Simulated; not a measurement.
input.yaml

```yaml
crystal:
  lattice:
    - [-1.4200264021, 1.7249269689, 1.265716584]
    - [1.7249269689, -1.4200264021, 1.265716584]
    - [2.9412164817, 2.9412164817, -0.7072906373]
  atoms:
    - { symbol: Ni, position: [0.0416714727, 0.9583285273, 1.0], spin: 0.7 }
    - { symbol: Ni, position: [0.7083285273, 0.2916714727, 0.5], spin: 0.7 }
hamiltonian:
  xc: revpbe
  pseudopotentials:
    kind: paw
    paw:
      Ni: "pseudopotentials/Ni.paw"
basis:
  ecutwfc: 420
  fft_grid_basis: typed
kpoints:
  mp_grid: { grid: [16, 16, 9], shift: [0, 0, 0] }
magnetization:
  spin_polarized: true
scf:
  occupations: { method: fermi_dirac, width: 0.05 }
  lower_state_search: "off"
output:
  stress: true
```

Terminal output

```
Engine: dft, aarch64-unknown-linux-gnu
Pseudopotentials: kind: paw
Pseudopotential: Ni, paw, valence charge 18, recommended cutoff 420 eV (normal) 
Functional definition: revPBE
  parameter kappa = 1.245
  parameter beta = 0.06672455060314922
  exchange = pbe_x(kappa = kappa, mu = beta*pi^2/3)
  correlation = pbe_c(beta = beta)
Crystal: 2 atoms, lattice volume = 24.094 Å³
Basis set: ecut = 420 eV, 465 PW (Γ)
Bands: 23, of which v1, the nominal top of the filled ones, is band 18 counted from 1 (17 counted from 0)
Symmetry: 4 space group operations
Space group: C2/c (ITA 15), of the structure as read, at distance tolerance 2.9e-5 Å
Magnetic group: BNS 15.85 (UNI 92), of the structure as read, at distance tolerance 2.9e-5 Å
k-points: 617 of 2304
Non-local potential: Ni, projectors of the file, l = 0: 3, l = 1: 2, l = 2: 3, l = 3: 1
PAW form: soft (Blöchl's): semilocal exchange-correlation on the pseudo side does not see the compensation charge
PAW frozen core: Ni, regenerated for the run's functional, and the local potential with it (the file was generated under x = pbe(κ = 0.804, μ = 0.2195149727645171), c = pbe(β = 0.06672455060314922))
PAW one-centre angular grid: Ni, 590 points (default); XC on 64 Gauss nodes
Initial density: superposition of atomic densities (chi_scale 0.1, normalization cell)
Starting moments: Σ|m| = 1.4 μB on 2 of 2 sites
Initial wavefunctions: pseudopotential atomic-orbital guess
Functional: x = revpbe(κ = 1.245, μ = 0.2195149727645171), c = pbe(β = 0.06672455060314922)
iter 1 solved again at ethr=1.53e-3 eV; its pass at ethr=3.10e-3 eV (dr2=5.50e-1 eV) is discarded
SCF iter   1: F=—  HF=-11686.503223 eV  |F-HF|=—  |Δ(HF+E_count)|=         —  Δρ=3.86e-2 (↑3.86e-2 ↓2.75e-2)  dr2=5.49e-1  dr2_m=1.25e-2  M=1.214 μB ∫|m|=1.278 μB  β_m=0.30  ethr=1.53e-3  ⟨swp⟩=1.0  Hψ=143049  notcnv=0
SCF iter   2: F=—  HF=-11686.472663 eV  |F-HF|=—  |Δ(HF+E_count)|=   3.06e-2  Δρ=1.75e-2 (↑1.75e-2 ↓5.62e-3)  dr2=4.20e-2  dr2_m=2.12e-2  M=1.276 μB ∫|m|=1.358 μB  β_m=1.00  ethr=1.53e-3  ⟨swp⟩=2.7  Hψ=44736  notcnv=0
SCF iter   3: F=—  HF=-11686.472834 eV  |F-HF|=—  |Δ(HF+E_count)|=   1.70e-4  Δρ=9.82e-3 (↑9.82e-3 ↓3.11e-3)  dr2=2.27e-2  dr2_m=3.37e-3  M=1.271 μB ∫|m|=1.420 μB  β_m=1.00  ethr=1.17e-4  ⟨swp⟩=2.1  Hψ=41403  notcnv=0  defer=10
SCF iter   4: F=—  HF=-11686.465207 eV  |F-HF|=—  |Δ(HF+E_count)|=   7.63e-3  Δρ=4.07e-3 (↑2.29e-3 ↓4.07e-3)  dr2=3.42e-4  dr2_m=2.07e-3  M=1.295 μB ∫|m|=1.465 μB  β_m=1.00  ethr=6.31e-5  ⟨swp⟩=2.0  Hψ=39920  notcnv=0  defer=14
SCF iter   5: F=—  HF=-11686.469242 eV  |F-HF|=—  |Δ(HF+E_count)|=   4.04e-3  Δρ=3.01e-3 (↑1.21e-3 ↓3.01e-3)  dr2=3.78e-4  dr2_m=9.32e-4  M=1.316 μB ∫|m|=1.493 μB  β_m=1.00  ethr=9.51e-7  ⟨swp⟩=2.8  Hψ=53622  notcnv=0  defer=14
SCF iter   6: F=—  HF=-11686.473115 eV  |F-HF|=—  |Δ(HF+E_count)|=   3.87e-3  Δρ=2.34e-3 (↑1.00e-3 ↓2.34e-3)  dr2=2.64e-4  dr2_m=6.09e-4  M=1.333 μB ∫|m|=1.516 μB  β_m=1.00  ethr=9.51e-7  ⟨swp⟩=2.0  Hψ=46810  notcnv=0  defer=14
SCF iter   7: F=—  HF=-11686.475586 eV  |F-HF|=—  |Δ(HF+E_count)|=   2.47e-3  Δρ=1.76e-3 (↑8.60e-4 ↓1.76e-3)  dr2=1.22e-4  dr2_m=3.75e-4  M=1.347 μB ∫|m|=1.533 μB  β_m=1.00  ethr=7.34e-7  ⟨swp⟩=1.5  Hψ=34695  notcnv=0  defer=14
SCF iter   8: F=—  HF=-11686.477411 eV  |F-HF|=—  |Δ(HF+E_count)|=   1.82e-3  Δρ=1.26e-3 (↑8.73e-4 ↓1.26e-3)  dr2=2.46e-5  dr2_m=2.49e-4  M=1.359 μB ∫|m|=1.547 μB  β_m=0.30  ethr=3.40e-7  ⟨swp⟩=2.0  Hψ=36149  notcnv=0  defer=14
Mixer restart at iter 8: flushing history
spin-set hold released at iteration 8 (site moments contracting): the magnetisation degrees of freedom join the quasi-Newton model from the next iteration; the mixer history was flushed
SCF iter   9: F=—  HF=-11686.479250 eV  |F-HF|=—  |Δ(HF+E_count)|=   1.84e-3  Δρ=1.66e-3 (↑1.46e-3 ↓1.66e-3)  dr2=8.38e-6  dr2_m=5.37e-4  M=1.367 μB ∫|m|=1.558 μB  β_m=0.42  ethr=6.83e-8  ⟨swp⟩=2.0  Hψ=49264  notcnv=0  defer=14
SCF iter  10: F=—  HF=-11686.481493 eV  |F-HF|=—  |Δ(HF+E_count)|=   2.24e-3  Δρ=2.27e-3 (↑1.17e-3 ↓2.27e-3)  dr2=1.77e-4  dr2_m=6.51e-4  M=1.395 μB ∫|m|=1.593 μB  β_m=0.79  ethr=2.33e-8  ⟨swp⟩=3.3  Hψ=63840  notcnv=0  defer=14
SCF iter  11: F=—  HF=-11686.483158 eV  |F-HF|=—  |Δ(HF+E_count)|=   1.67e-3  Δρ=4.36e-3 (↑3.16e-3 ↓4.36e-3)  dr2=7.54e-3  dr2_m=9.47e-5  M=1.402 μB ∫|m|=1.610 μB  β_m=0.51  ethr=2.33e-8  ⟨swp⟩=3.1  Hψ=79190  notcnv=0  defer=21  recentre
SCF iter  12: F=—  HF=-11686.481721 eV  |F-HF|=—  |Δ(HF+E_count)|=   1.44e-3  Δρ=6.86e-5 (↑6.86e-5 ↓6.71e-5)  dr2=1.03e-6  dr2_m=5.96e-7  M=1.411 μB ∫|m|=1.618 μB  β_m=0.76  ethr=2.33e-8  ⟨swp⟩=3.1  Hψ=78701  notcnv=0  defer=59
SCF iter  13: F=—  HF=-11686.481722 eV  |F-HF|=—  |Δ(HF+E_count)|=   8.66e-7  Δρ=3.78e-5 (↑3.78e-5 ↓3.22e-5)  dr2=4.13e-7  dr2_m=9.60e-8  M=1.411 μB ∫|m|=1.618 μB  β_m=0.88  ethr=2.85e-9  ⟨swp⟩=1.7  Hψ=37751  notcnv=0  defer=58
SCF iter  14: F=-11686.481722 eV  HF=-11686.481722 eV  |F-HF|=4.70e-9  |Δ(HF+E_count)|=   1.57e-7  Δρ=9.83e-6 (↑2.40e-6 ↓9.83e-6)  dr2=1.11e-8  dr2_m=5.09e-9  M=1.411 μB ∫|m|=1.619 μB  ethr=2.78e-10  ⟨swp⟩=3.1  Hψ=109253  notcnv=0
SCF 1 converged in 14 iterations: F = -11686.481722 eV  dr2 = 1.11e-8
SCF converged after 14 iterations
Magnetization: 1.4113 μB (18.7056 up, 17.2944 down)
Absolute magnetization: 1.6204 μB (∫|ρ↑−ρ↓|, with the PAW one-centre terms)
Spin contamination: 0.0190 ħ² per cell (⟨S²⟩ above its minimum at these occupations)
Per-site moments (μB) at R_I (Å): [(0.749559310443478, 1.0592407658587228), (0.7495593104434778, 1.0592407658587228)]
Free energy (F): -11686.481722 eV
Harris-Foulkes:  -11686.481722 eV  (|F-HF|=4.70e-9)
Internal energy: -11686.441471 eV  (E = F + TS)
E sigma→0 (E₀):  -11686.461597 eV
Entropy (-TS):   -0.040251 eV (-20.125 meV/atom)
Fermi energy:    16.115609 eV
--- Per-component energies (eV) ---
  E_band       = -637.778644
  E_kinetic    = 560.154177
  E_local      = -7209.192248  (includes V_loc(G=0)·N_el)
  E_nonlocal   = 1273.617806
  E_hartree    = 3003.700002
  E_xc         = -167.586031
  E_vxc        = -215.750288  (∫ρ·V_xc dr)
  E_paw        = -3269.129118  (= ΣΔE_a)
  E_vpaw       = -1054.020100  (= ΣTr[D̂ρ^β])
  E_aug_tail   = 0.000954  (compensation charges beyond the density's cutoff)
  E_ewald      = -5877.944050
  E_core_change = -0.062964  (= ΣΔE_core)
  E_smearing   = -0.040251  (= −TS)
  E_closure    = -0.000000  (closes the sum)
  Σ components = -11686.481722   (vs F -11686.481722, Δ=0.00e0)
--- Stress (GPa, compression-positive) ---
      -11.552440      -0.167207       0.031371
       -0.167207     -11.552440       0.031371
        0.031371       0.031371     -11.393236
  P = ⅓ Tr σ = -11.4994 GPa (-114.994 kbar)
```

Cost: the revPBE equation of state behind this (2 atoms in its input) took 26 s (wall time) on 2 threads of Arm Neoverse V2. The host was shared, so the time is rough. The program was a development build.
